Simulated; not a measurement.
RbH (CsCl type), relaxed with r2SCAN: 4 runs, each a construction of maximally localised Wannier functions. Space group Pm-3m (No. 221), cubic; a = 3.568 Å in the conventional setting, 22.72 Å³ an atom. Around Rb lie 8 H at 3.09 Å; around H lie 8 Rb at 3.09 Å. The cell comes from a prototype generator: it can be a known phase or a hypothetical one. Spin polarisation is off.

```xyz
2
Lattice="3.5684 0.0000 0.0000 0.0000 3.5684 0.0000 0.0000 0.0000 3.5684" Properties=species:S:1:pos:R:3 pbc="T T T"
Rb    0.0000    0.0000    0.0000
H     1.7842    1.7842    1.7842
```

Windows count from the top of the filled bands; a dash means that no such window was set (without an outer window there is no disentanglement).

```json
{"functional": "PBE", "SCF mesh": "6×6×6", "trial orbitals": "H s", "functions": "1", "mesh": "6×6×6", "window (eV)": "–", "frozen (eV)": "–", "Ω total (Å²)": "2.05", "Ω invariant (Å²)": "2.05", "largest spread (Å²)": "2.05", "least projectability": "0.91", "interpolation miss of the model's filled bands (eV, to the nearest computed level)": "0.008"}
{"functional": "r2SCAN", "SCF mesh": "6×6×6", "trial orbitals": "H s", "functions": "1", "mesh": "6×6×6", "window (eV)": "–", "frozen (eV)": "–", "Ω total (Å²)": "1.94", "Ω invariant (Å²)": "1.94", "largest spread (Å²)": "1.94", "least projectability": "0.92", "interpolation miss of the model's filled bands (eV, to the nearest computed level)": "0.006"}
{"functional": "HSE06", "SCF mesh": "6×6×6", "trial orbitals": "H s", "functions": "1", "mesh": "6×6×6", "window (eV)": "–", "frozen (eV)": "–", "Ω total (Å²)": "1.96", "Ω invariant (Å²)": "1.96", "largest spread (Å²)": "1.96", "least projectability": "0.92", "interpolation miss of the model's filled bands (eV, to the nearest computed level)": "–"}
```

Question: Estimate from these rows what the further settings give.
```
functional  SCF mesh  trial orbitals  functions   mesh  window (eV)  frozen (eV)
       PBE     6×6×6             H s          1  4×4×4            –            –
```

Answer:
```
functional  SCF mesh  trial orbitals  functions   mesh  window (eV)  frozen (eV)  Ω total (Å²)  Ω invariant (Å²)  largest spread (Å²)  least projectability  interpolation miss of the model's filled bands (eV, to the nearest computed level)
       PBE     6×6×6             H s          1  4×4×4            –            –          1.92              1.92                 1.92                  0.91                                                                               0.039
```

For H s with PBE the spread goes 1.92 Å² (4×4×4), 2.05 Å² (6×6×6): finite differences on a coarse mesh understate it.

Time and hardware: 4 timed runs behind this (inputs of 2 atoms) took 0.45 to 24 s of wall time each, on 4 threads of Arm Neoverse V2. Launch command: `dft run input.yaml --threads 4 --pin off --max-ram 3686MiB --backend cpu --events-out ev --progress --plain --runs-dir out`. The hosts were shared, so the times are rough. The program was a development build.
